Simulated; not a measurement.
# BeZn3Se4 polymorphs, one row open

All numbers below come from an electronic-structure code, DFT PBE, scalar-relativistic, plane waves, PAW. All cells share a 420 eV cutoff and Γ-centred k meshes spaced at most about 0.3 Å⁻¹ (2π included). No spin polarisation.

All energies are static (0 K, no zero-point motion). Rows are sorted by volume; energies count from the lowest form computed. Coordination counts Se atoms around Be and Zn (those within 1.25 times the shortest such distance or 1.15 times the sum of covalent radii). The table shows 5 of 6 forms computed.

```
row    form    source  atoms  coordination  V (Å³/atom)  gap on mesh (eV)  ΔE (meV/atom)
  1   I-42m  invented      8    Be 4, Zn 4         21.8              1.74              0
  2  Pmn2_1  invented     16    Be 4, Zn 4         21.8              1.76              2
  3   P-43m  invented      8    Be 4, Zn 4         21.9              1.76              7
  4   P-4m2  invented      8    Be 4, Zn 4         21.9              1.63             13
  5   P-43m  invented      8    Be 4, Zn 4         24.8              1.37              ?
```

The cell of row 5:

```
CELL_PARAMETERS angstrom
5.83495 0.00000 0.00000
0.00000 5.83495 0.00000
0.00000 0.00000 5.83495
ATOMIC_POSITIONS crystal
Be 0.00000 0.00000 0.00000
Zn 0.50000 0.00000 0.00000
Zn 0.00000 0.50000 0.00000
Zn 0.00000 0.00000 0.50000
Se 0.23281 0.23281 0.23281
Se 0.23281 0.76719 0.76719
Se 0.76719 0.76719 0.23281
Se 0.76719 0.23281 0.76719
```

Q: How far above the lowest form does the open row lie?

A: 108 meV/atom, which puts it above row 4, the highest in the table. Counting Se atoms around Be and Zn, row 5 and the lowest form (row 1) both have Be 4, Zn 4.

An observed structure of this formula, if there is one, may be missing.

Kohn–Sham gaps at this level usually fall short of measured ones. Cells relaxed within their symmetry can be saddle points. Some structure types and database cells were kept out of the candidates from the start, so a known form may be missing.
